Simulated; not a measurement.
These are results of an electronic-structure code, DFT PBE, scalar-relativistic, plane waves, PAW, and for the lanthanide a 4f-in-core norm-conserving potential, not measurements. Each cell gets a short relaxation within its symmetry: 690 eV, a coarse mesh through Γ, smearing of 0.2 eV, at most 16 steps to 0.08 eV/Å and 0.8 GPa. No spin polarisation. Energies are free energies per atom, good to about 0.1 eV/atom between metallic cells, end volumes are rough, and groups of ends are read at 0.1 Å.

Two unrelaxed guesses for HoPt₂:

A.

```
Ho Pt
1.0
     4.30237    0.00000    0.00000
     0.00000    4.30237    0.00000
     0.00000    0.00000    3.31910
Ho Pt
1 2
Direct
  0.00000 0.00000 0.50000
  0.00000 0.50000 0.73039
  0.50000 0.00000 0.26961
```

B.

```
Ho Pt
1.0
     3.40894    0.00000    0.00000
     0.00000    3.40894    0.00000
     0.00000    0.00000    5.31999
Ho Pt
1 2
Direct
  0.00000 0.00000 0.00000
  0.50000 0.50000 0.78850
  0.50000 0.50000 0.21150
```

Problem. Which is lower as given, and which after relaxing?

Solution. As given, B is lower by 1.06 eV/atom. Relaxed, A is lower by 0.16 eV/atom, so the order turns round. A goes from P-4m2 at 20.5 Å³/atom to P4/mmm at 21.6 Å³/atom and gains 2.18 eV/atom. B goes from P4/mmm at 20.6 Å³/atom to P4/mmm at 22.9 Å³/atom and gains 0.97 eV/atom. The closest pair in A goes from Ho–Pt at 2.28 Å to Pt–Pt at 2.76 Å. The closest pair in B goes from Pt–Pt at 2.25 Å to Pt–Pt at 2.57 Å. At the end: counting all near atoms (those within 1.25 times the shortest distance at each site; a plus sign parts nearer from farther groups), A has Ho 8, Pt 8 and B has Ho 8+4, Pt 6. The lowest end among all the guesses of this search lies 0.26 eV/atom under the better of the two.

These runs have no spin–orbit coupling, which can matter for Pt.

The lanthanide is trivalent by construction, without f bands, f moments or other valences.

Of two of the runs behind this (PBE cell relaxation; inputs of 3 atoms), the shorter took 34 s of wall time and the longer 1.8 min, on one thread of Arm Neoverse V2. Launch command: `dft run input.yaml --threads 1 --pin off --max-ram 2816MiB --backend cpu --events-out ev --progress --plain --runs-dir out`. The hosts were shared, so the times are rough. The program was a development build.
